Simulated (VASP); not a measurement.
B2Rh:

```
B Rh
1.0
     0.00000    3.11693    3.11693
     3.11693    0.00000    3.11693
     3.11693    3.11693    0.00000
B Rh
4 2
Direct
  0.62500 0.12500 0.62500
  0.62500 0.62500 0.12500
  0.12500 0.62500 0.62500
  0.62500 0.62500 0.62500
  0.25000 0.25000 0.25000
  0.00000 0.00000 0.00000
```

The cell was built by a generator and needn't be a form met in nature.

```yaml
Program: VASP 6.6.1
Task: relaxation of cell and atoms
Functional: PBE
Potentials_or_basis: VASP PAW PBE potentials, release 64 (B, Rh_pv)
Cutoff: 600 eV
k_mesh: 7 × 7 × 7
Occupations: gaussian, width 0.05 eV
Spin: no spin polarisation
```

At the start: pressure -33.0 GPa; volume 10.09 Å³/atom.

**Question.** How do energy, volume and symmetry change on relaxing?

**Answer.** Over 7 steps the energy falls by 188.1 meV/atom and the volume is 8.53 Å³/atom (-15.5 %); space group Fd-3m (No. 227, to 0.05 Å).

Step by step:
| step | energy change (eV) | largest force (eV/Å) | pressure (GPa) | volume (Å³) |
| --- | --- | --- | --- | --- |
| 1 | 0.0000 | 0.0000 | -33.05 | 60.56 |
| 2 | 0.0399 | 0.0000 | 60.71 | 44.09 |
| 3 | -1.1278 | 0.0000 | -1.28 | 51.41 |
| 4 | -1.1288 | 0.0000 | -0.31 | 51.23 |
| 5 | -1.1286 | 0.0000 | 0.65 | 51.05 |
| 6 | -1.1286 | 0.0000 | -0.69 | 51.29 |
| 7 | -1.1288 | 0.0000 | -0.02 | 51.17 |

Final structure:
```
CELL_PARAMETERS angstrom
0.00000 2.94668 2.94668
2.94668 0.00000 2.94668
2.94668 2.94668 0.00000
ATOMIC_POSITIONS crystal
B 0.62500 0.12500 0.62500
B 0.62500 0.62500 0.12500
B 0.12500 0.62500 0.62500
B 0.62500 0.62500 0.62500
Rh 0.25000 0.25000 0.25000
Rh 0.00000 0.00000 0.00000
```

Caveat: the volume moved by over 15 % at a fixed basis, so the end points are rough.

Run time: the PBE cell relaxation behind this (6 atoms in its input) took 2.3 min of wall time on one MPI rank of AMD EPYC 9R45 (Zen 5). The command was `mpirun -np 1 vasp_std > vasp.out`. The host was shared, so the time is rough.
